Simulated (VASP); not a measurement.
A run of VASP 6.6.1:

POSCAR

```
LaAs
1.0
    0.0000000000      3.4001315603      3.4963552835
    3.4001315603      0.0000000000      3.4963552835
    3.4001315603      3.4001315603      0.0000000000
La As
1 1
Direct
    0.0000000000      0.0000000000      0.0000000000
    0.2500000000      0.2500000000      0.2500000000
```

File INCAR.step1:

```
SYSTEM = LaAs
PREC = Accurate ; ENCUT = 520
ISMEAR = 0 ; SIGMA = 0.01
LREAL = .False. ; LASPH = .True.
NELM = 60 ; NBANDS = 15
GGA = PE ; ALGO = Normal
EDIFF = 1E-4 ; LWAVE = .True.
LCHARG = .False.
```

File INCAR.step2:

```
SYSTEM = LaAs
PREC = Accurate ; ENCUT = 520
EDIFF = 1E-6 ; ISMEAR = 0
SIGMA = 0.01 ; LREAL = .False.
LASPH = .True. ; NELM = 60
ALGO = Normal ; ISIF = 2
LWAVE = .False. ; LCHARG = .True.
METAGGA = R2SCAN ; LMIXTAU = .True.
LELF = .True. ; LVHAR = .True.
NBANDS = 15 ; ISTART = 1
```

File KPOINTS:

```
Automatic mesh
0
Gamma
  6 6 6
  0 0 0
```

Potentials or basis: VASP PAW PBE potentials, release 64 (La, As).

Launch:

```bash
$ cat potpaw_PBE.64/La/POTCAR potpaw_PBE.64/As/POTCAR > POTCAR
$ cp INCAR.step1 INCAR
$ mpirun -np 1 vasp_std > vasp.out
$ cp INCAR.step2 INCAR
$ mpirun -np 1 vasp_std > vasp.out
```

Hardware: 1 thread of AMD EPYC 9R45 96-Core Processor (Zen 5), on a shared host.

Q: How long does it take, and how much memory?

A: It took 2.4 min on 1 thread of AMD EPYC 9R45 96-Core Processor (Zen 5) (shared host), peak memory 0.22 GiB. Counts: scf iterations 13, k points 30.
